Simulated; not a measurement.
## Two states of HfVF6

```
F V Hf
1.0
    -0.07379    4.29646    4.18881
     4.11271    0.12890    3.98612
     4.01217    3.99322    0.22945
F V Hf
6 1 1
Direct
  0.25458 0.24671 0.76736
  0.71673 0.76518 0.28616
  0.76518 0.23531 0.23550
  0.25879 0.73292 0.76433
  0.23377 0.76797 0.23658
  0.78190 0.23376 0.75514
  0.49705 0.48374 0.49922
  0.98073 0.02093 0.01401
```

Method: r2SCAN; PAW, plane waves to 500 eV, 4×4×4 (shifted by 0, 0.5, 0.5 steps) mesh, fermi-dirac occupations (width 0.0101 eV), atoms fixed.

State A: V7 up (collinear spin). State B: no moments (no spin polarisation).

Problem. Compare the two self-consistent states.

Solution. State A is lower by 353.7 meV an atom at zero smearing; in free energy at this smearing B lies +353.1 meV an atom from A.

```csv
state,free energy (meV/atom),largest moment in a small sphere (μB),net moment (μB/cell),gap on mesh (eV),pressure (GPa),largest force (eV/Å)
A,0.0,2.11,3.00,2.31,6.2,7.02
B,353.1,0.00,0.00,metal,5.0,7.04
```

Origin: a strained cell with displaced atoms, so it need not be a known compound. Caveats: an odd or shifted mesh can miss the band edges, so this level's true gap may be smaller; atoms or cell far from equilibrium; odd electron count without spin polarisation, so a magnetic state may lie lower; the Fermi level lies in a narrow band between gaps, which spin or distortion may split; correlation that this level lacks may open a gap in such a compound; the k mesh is coarse if the cell is a metal.

Cost: of two timed runs behind this (inputs of 8 atoms), the shorter needed 1.9 min of wall time and the longer 2 min, on one thread (processor not recorded). The program was a development build.
